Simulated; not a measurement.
This run works on a proposed trial structure, not on a known crystal.

Input and command of a plane-wave DFT calculation:

```yaml
crystal:
  lattice:
    - [4.3023722653, 0.0, 0.0]
    - [0.0, 9.225553484, 0.0]
    - [-1.6046555414, 0.0, 4.3007141107]
  atoms:
    - { symbol: Te, position: [0.9352243327, 0.1778737185, 0.1508599648] }
    - { symbol: Te, position: [0.0647756673, 0.6778737185, 0.8491400352] }
    - { symbol: Te, position: [0.3931375192, 0.9029130358, 0.6420573287] }
    - { symbol: Te, position: [0.6068624808, 0.4029130358, 0.3579426713] }
    - { symbol: O, position: [0.040514584, 0.0550217697, 0.5608139216] }
    - { symbol: O, position: [0.959485416, 0.5550217697, 0.4391860784] }
    - { symbol: O, position: [0.3045978426, 0.8664653556, 0.2134399937] }
    - { symbol: O, position: [0.6954021574, 0.3664653556, 0.7865600063] }
basis:
  ecutwfc: 420
kpoints:
  mp_grid: { grid: [8, 4, 6] }
hamiltonian:
  xc: pbe
scf:
  occupations: { method: gaussian, width: 0.02 }
output:
  forces: true
  stress: true
  eigenvalues: true
relax:
  adjacent_minimum: "off"
  f_tol: 0.01
  max_steps: 80
  cell: { stress_tol: 0.05 }
```

```bash
dft run input.yaml --threads 1 --pin off --max-ram 2560MiB --backend cpu --events-out ev --progress --plain --runs-dir out
```

Processor: Arm Neoverse V2, 1 thread, on a host shared with other jobs.

Estimate time, memory and problem size.

About 7.4 min, peak memory 0.71 GiB. It solves 53 bands at 78 k points (after reduction by symmetry) with about 3335 plane waves (on the last cell), in 49 SCF iterations over 7 ionic steps.
